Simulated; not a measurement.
Cu started on a Ti site next to an O vacancy in rutile TiO2, 71 atoms, charge −1

All numbers come from an electronic-structure code (PAW, plane waves, no spin–orbit coupling) at the single k point (¼, ¼, ¼) without its symmetry partners. The atoms were relaxed with PBEsol in a fixed cell; other functionals are single points on those atoms unless said otherwise. The valence top and gap of the host come from its small cell on a dense mesh, with the band extrema sought between the mesh points, lined up by the mean potential, PBEsol gap 1.87 eV, HSE06 gap 3.40 eV, r²SCAN gap 2.24 eV. The charge correction uses an assumed dielectric constant of 100.

Relaxed structure:

```xyz
71
Lattice="9.1828 0.0000 0.0000 0.0000 9.1828 0.0000 0.0000 0.0000 8.8166" Properties=species:S:1:pos:R:3 pbc="T T T"
Ti    0.0595    9.1099    8.7955
Ti    0.1424    9.0482    2.9861
Ti    9.0444    0.1315    5.8645
Ti    0.0221    4.6237    0.0047
Ti    9.1669    4.6044    2.9365
Ti    0.0148    4.5579    5.8829
Ti    4.5726    9.1777    0.0028
Ti    4.5708    0.0080    2.9404
Ti    4.6295    9.1702    5.8813
Ti    4.4381    4.7331    8.6406
Ti    4.6163    4.5681    5.7334
Ti    2.3237    2.3359    1.4959
Ti    2.3386    2.3258    4.3702
Ti    2.2804    2.2446    7.3354
Ti    2.4019    6.7861    1.4527
Ti    2.3173    6.8529    4.3959
Ti    2.2194    6.9804    7.2992
Ti    7.0985    2.0856    1.4683
Ti    6.8368    2.3362    4.3849
Ti    6.8224    2.3759    7.3676
Ti    6.8388    6.8585    1.4932
Ti    6.8706    6.8501    4.3642
Ti    6.9260    6.8889    7.3350
Cu    4.5300    4.6527    2.9643
O     1.4133    1.3781    8.8023
O     1.3898    1.3775    2.9396
O     1.3831    1.4035    5.8977
O     1.3858    5.9940    8.8059
O     1.4081    5.9798    2.9355
O     1.3529    6.0142    5.9040
O     5.9535    1.4577    0.0566
O     5.9729    1.4259    2.8959
O     6.0025    1.3897    5.8972
O     5.9848    5.9431    0.0161
O     6.0332    5.9867    2.9328
O     5.9960    5.9823    5.8764
O     3.2403    3.2004    0.0189
O     3.1977    3.1510    2.9303
O     3.2054    3.1836    5.8754
O     3.1945    7.7950    8.8044
O     3.2026    7.7747    2.9382
O     3.1703    7.8340    5.9017
O     7.7320    3.2227    0.0542
O     7.7490    3.2160    2.8941
O     7.7945    3.1826    5.8979
O     7.8039    7.7704    8.8040
O     7.8069    7.7937    2.9406
O     7.7814    7.7995    5.8993
O     0.8932    3.6842    1.4695
O     0.8966    3.6893    4.4060
O     0.9055    3.6941    7.3667
O     0.9272    8.2593    1.4598
O     0.8895    8.2945    4.4770
O     0.8794    8.3055    7.3305
O     5.5381    3.6480    4.4382
O     5.4726    3.7169    7.3606
O     5.4990    8.2888    1.4690
O     5.4960    8.2891    4.4079
O     5.4896    8.2780    7.3679
O     3.6819    0.8724    1.4768
O     3.7061    0.8894    4.4151
O     3.7198    0.9131    7.3534
O     3.7157    5.4689    1.4045
O     3.6142    5.5700    4.5659
O     3.6432    5.5319    7.2960
O     8.3418    0.8429    1.4787
O     8.2847    0.9027    4.3745
O     8.2648    0.9156    7.3996
O     8.3097    5.4997    1.4759
O     8.2920    5.4756    4.4165
O     8.2718    5.4660    7.3526
```

Chemical potentials μ are those of reference phases of the elements at zero temperature by the same functional (the usual solids, diamond for C, grey Sn, and the molecules H2, N2, O2, F2, Cl2, Br2 and S8).

```tsv
functional	E(defect) − E(host) − Σ nμ + q·E_VBM (eV)	monopole (eV)	alignment (eV)	formation energy at E_F = VBM (eV)	moment (μB)	wall time, shared host
PBEsol	10.71	0.02	0.16	10.89	0 (no spin)	34 s on NVIDIA H100 (relaxation)
HSE06	12.21	0.02	0.19	12.42	0 (no spin)	66 s on NVIDIA H100
r²SCAN	11.54	0.02	0.17	11.73	0 (no spin)	14 s on NVIDIA H100
```

HSE06 one-electron levels near the gap (the ten most localised at most), from the host's valence top, not corrected for the charge's images:

```
level (eV)  spin  filling  atoms sharing it  element of the atom with most weight
     -0.23  both     2.00              47.1                                spread
      0.33  both     2.00               1.3                                    Cu
      0.47  both     2.00               1.5                                    Cu
      0.67  both     2.00               1.6                                    Cu
      1.13  both     2.00               1.9                                    Cu
      2.10  both     2.00               2.4                                    Cu
      3.64  both     0.00              22.1                                spread
      3.66  both     0.00              17.2                                    Ti
```

r²SCAN one-electron levels near the gap (the ten most localised at most), from the host's valence top, not corrected for the charge's images:

| level (eV) | spin | filling | atoms sharing it | element of the atom with most weight |
| --- | --- | --- | --- | --- |
| -0.22 | both | 2.00 | 47.0 | spread |
| 0.31 | both | 2.00 | 1.3 | Cu |
| 0.47 | both | 2.00 | 1.4 | Cu |
| 0.59 | both | 2.00 | 1.6 | Cu |
| 0.94 | both | 2.00 | 1.9 | Cu |
| 1.75 | both | 2.00 | 2.6 | Cu |
| 2.47 | both | 0.00 | 19.9 | Ti |
| 2.48 | both | 0.00 | 20.2 | Ti |

All elements are taken at their own reference at once; growth conditions shift these energies, within the limits that competing phases set.

The runs had no spin; a d shell or close levels can favour a state with a moment.

One k point and a cell of this size can leave errors of several tenths of an eV in such numbers.
